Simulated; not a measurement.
Calculated 209Bi nuclear quadrupole resonance for BaBiO₃

Cell: a structure deposited in the COD, ions relaxed with PBE at fixed cell.

```cif
data_BaBiO3
_symmetry_space_group_name_H-M 'C2/m'
_symmetry_Int_Tables_number 12
_cell_length_a 10.6206
_cell_length_b 6.1322
_cell_length_c 6.1851
_cell_angle_alpha 90.000
_cell_angle_beta 125.388
_cell_angle_gamma 90.000
loop_
_atom_site_label
_atom_site_type_symbol
_atom_site_symmetry_multiplicity
_atom_site_Wyckoff_symbol
_atom_site_fract_x
_atom_site_fract_y
_atom_site_fract_z
Ba Ba 4 i 0.2493 0.0000 0.7411
Bi3 Bi 2 a 0.0000 0.0000 0.0000
Bi4 Bi 2 d 0.5000 0.0000 0.5000
O5 O 4 i 0.2593 0.0000 0.1786
O7 O 8 j 0.4550 0.7564 0.6949
```

One atom of each set is listed; the run and its k-mesh use a cell of 10 atoms with edges of 6.13, 6.13, 6.19 Å.

All values are calculated (DFT, LDA, plane waves and PAW, scalar-relativistic, 420 eV cutoff, Γ-centred 9×9×9 k-points, Fermi–Dirac smearing 0.05 eV), not measured.

209Bi: I = 9/2, Q = -516.0 mb (year-2017 value). Static lattice, zero field.

Sites with a gradient: Bi3 (1 atom; 6 O at 2.28–2.30 Å); Bi4 (1 atom; 6 O at 2.14–2.15 Å).

**Question.** The simulated spectrum has lines at 0.854, 1.62, 1.69, 1.91, 2.54, 3.00, 3.38, 3.53, 4.05 MHz. Sort them into the sets that belong together, and say which site each set most likely comes from.

**Answer.** For I = 9/2 and η = 0 the lines are |C_Q|/24 times 1, 2, 3 and 4; η shifts the lowest up most. At large η the states mix, and weaker lines appear at sums of the main ones; lines under 5 % of the strongest are left out. Bi3: 1.62, 1.91, 3.00, 3.53, 4.05 MHz (|C_Q| = 24.5 MHz, η = 0.30). Bi4: 0.854, 1.69, 2.54, 3.38 MHz (|C_Q| = 20.3 MHz, η = 0.03).

The sites follow from the calculation. Like point charges on the first shell alone (each adding as 1/d³) would give the same order.

Spin–orbit coupling is left out, which by the program's warning shifts gradients at and beside heavy atoms such as Bi by some per cent, and by up to a factor of two. Newer work puts Q(²⁰⁹Bi) near −420 mb, which would lower these couplings by about a fifth. With a gap of 0.14 eV under a smearing of 0.05 eV the band edges are partly filled, so small gradients can hang on the smearing and the k-mesh.

The run took 18 s of wall time (66 s of CPU time) and 1.5 GiB at its peak, on 4 threads of Intel Xeon 6975P-C (Granite Rapids) (x86_64; 48 cores open to the job, memory cap 10.0 GiB, no GPU), a shared host with a load of 0.3 a core.
